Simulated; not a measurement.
# What DFT gives for TlNi$_{2}$S$_{2}$

```yaml
crystal:
  lattice:
    - [0.00059, 3.81398, 0.02722]
    - [3.93161, 0.00059, -0.06562]
    - [2.07659, 1.86146, -6.56173]
  atoms:
    - { symbol: Ni, position: [0.77548, 0.23036, 0.50324] }
    - { symbol: Ni, position: [0.23692, 0.75612, 0.51043] }
    - { symbol: S, position: [0.34621, 0.36211, 0.28203] }
    - { symbol: S, position: [0.63496, 0.65200, 0.72455] }
    - { symbol: Tl, position: [0.00463, 0.99994, 0.00751] }
```

Single point with PBE, spin-orbit coupling. Cutoff 420 eV, PAW datasets, 5×5×3 (shifted by 0.5, 0, 0 steps) k mesh, fermi-dirac filling (width 0.1 eV).

Magnetic state (reached from a saved solution, and it need not be the lowest): Ni1 along (-0.15, -0.17, -0.97), Ni2 along (-0.15, -0.17, -0.97).

(1) What happens at the Fermi level?

(2) How is the charge shared?

(3) Is the cell too large or too small?

(4) How large are the moments?

(5) Which atom feels the largest force, and which way?

Origin: a strained cell with displaced atoms, so it need not be a known compound. Caveats: semilocal functionals often miss the gap of such magnets; the k mesh is coarse if the cell is a metal; atoms or cell far from equilibrium; the SCF threshold is loose for a stress.

Results:

(1) It is a metal, with about 5.9 states/eV a cell as the mean within 0.25 eV of the Fermi level, mostly Ni d (65 %) and S p (28 %).

(2) Bader charges in e: Tl +0.58, Ni +0.46, S -0.75. In the mean Tl gives up most and S takes most.

(3) The pressure is -6.2 GPa (compression positive), so with the atoms held at these fractions the cell would first shrink; the forces are large, so a full relaxation may end otherwise. The principal stresses -7.3, -5.9, -5.3 GPa differ, so its shape would change too.

(4) Ni1 0.77, Ni2 0.79 μB of spin moment in Bader basins; net size 1.99 μB a cell.

(5) The largest is on S3: 1.73 eV/Å, components (0.01, 0.24, -1.71). It makes 59° with the line to a nearest neighbour, Ni1 at 2.29 Å.

The run behind this (5 atoms in its input) took 4 min of wall time on 2 threads (processor not recorded). The program was a development build.
